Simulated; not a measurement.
# CaSi2: reading a single point

```yaml
crystal:
  lattice:
    - [0.00000, 4.25156, 0.00000]
    - [4.25156, 0.00000, 0.00000]
    - [2.12578, 2.12578, -6.64372]
  atoms:
    - { symbol: Ca, position: [0.87500, 0.12500, 0.75000] }
    - { symbol: Ca, position: [0.12500, 0.87500, 0.25000] }
    - { symbol: Si, position: [0.54103, 0.29103, 0.41794] }
    - { symbol: Si, position: [0.29103, 0.54103, 0.91794] }
    - { symbol: Si, position: [0.45897, 0.70897, 0.58206] }
    - { symbol: Si, position: [0.70897, 0.45897, 0.08206] }
```

Single point with PBEsol, no spin polarisation. Cutoff 420 eV, PAW datasets, 6×6×6 Γ-centred k mesh, methfessel-paxton filling (width 0.0198 eV).

Formation energy: -0.41 eV an atom against the elements' usual phases (free molecules for gases, crystals otherwise, with no correction for O₂ or N₂), so it is bound against them; other compounds may still compete. Relaxing would lower it.
Forces: The largest is on Si4 (and as large on other atoms): 0.56 eV/Å, components (0.00, 0.00, -0.56). It makes 180° with the line to a nearest neighbour, Si5 at 2.23 Å, pointing away from it.
Stress: The pressure is 0.4 GPa (compression positive), so with the atoms held at these fractions the cell is close to zero pressure. The principal stresses -1.5, -1.5, 4.4 GPa differ, so its shape would change too.
Charges: Bader charges in e: Ca +1.28, Si -0.64. In the mean Ca gives up most and Si takes most.
Electronic structure: It is a metal, with about 1.5 states/eV a cell as the mean within 0.25 eV of the Fermi level.

Origin: a known structure type with other elements, at an estimated volume, so it need not be a known compound.

Cost: the run behind this (6 atoms in its input) needed 88 s on one thread (processor not recorded). The program was a development build.
